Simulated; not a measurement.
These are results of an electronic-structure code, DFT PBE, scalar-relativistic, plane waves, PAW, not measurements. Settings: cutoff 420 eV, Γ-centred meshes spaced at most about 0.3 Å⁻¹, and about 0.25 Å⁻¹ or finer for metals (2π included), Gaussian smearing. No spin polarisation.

Temperature and zero-point effects are left out.

Two forms of In5Sb were relaxed alike.

A.

Space group P4/mmm (No. 123). a = 3.352 Å, b = 3.352 Å, c = 14.867 Å, α = 90.00°, β = 90.00°, γ = 90.00°
| atom | site | symmetry | x | y | z |
| --- | --- | --- | --- | --- | --- |
| In | 2h | 4mm | 0.5000 | 0.5000 | 0.1662 |
| In | 2g | 4mm | 0.0000 | 0.0000 | 0.3356 |
| In | 1d | 4/mmm | 0.5000 | 0.5000 | 0.5000 |
| Sb | 1a | 4/mmm | 0.0000 | 0.0000 | 0.0000 |

B.

Space group P-1 (No. 2). a = 5.565 Å, b = 5.960 Å, c = 6.460 Å, α = 64.52°, β = 67.48°, γ = 63.00°
```
atom  site  symmetry       x       y       z
  In    1b        -1  0.0000  0.0000  0.5000
  In    2i         1  0.3228  0.3168  0.5332
  In    2i         1  0.6672  0.1890  0.9747
  Sb    1c        -1  0.0000  0.5000  0.0000
```

**Question.** Which is lower in energy, and by how much?

**Answer.** They are level within the accuracy (1 meV/atom apart, with B the lower in these runs). A has In and Sb ordered on fcc sites, space group P4/mmm (No. 123), 27.8 Å³/atom and no gap on its mesh; B has space group P-1 (No. 2), 27.9 Å³/atom and no gap. Counting In atoms around Sb (those within 1.25 times the shortest such distance or 1.15 times the sum of covalent radii, 1.27 where that leaves under three; a plus sign parts nearer from farther groups; the shortest distance is added where it exceeds 1.18 times the sum of covalent radii), A has Sb 8 from 3.4 Å and B has Sb 10+2. In A, In on a site of symmetry 4mm is surrounded by 8 In at 3.35–3.46 Å and 4 Sb at 3.42 Å; In on a second site of symmetry 4mm has 12 In at 3.35–3.46 Å; around Sb lie 4 Sb at 3.35 Å and 8 In at 3.42 Å; 1 more site not described. In B, around In on a site of symmetry -1 lie 6 In at 3.25–3.33 Å, 2 Sb at 3.32 Å, 2 In at 3.57 Å and 4 In at 3.98–4.17 Å; In on a site of symmetry 1 is surrounded by 1 Sb at 3.23 Å, 11 In at 3.25–3.84 Å, 1 Sb at 4.00 Å and 1 Sb at 4.22 Å; Sb has 8 In at 3.23–3.32 Å, 2 In at 3.61 Å, 2 In at 4.00 Å and 2 In at 4.22 Å; 1 more site not described. Origin: A, invented; B, invented, then shaken at random and relaxed again.

The k mesh leaves some 4 meV/atom of noise in the energy of each metallic cell. Spin–orbit coupling, which can matter for Sb, is left out. Cells relaxed within their symmetry can be saddle points.
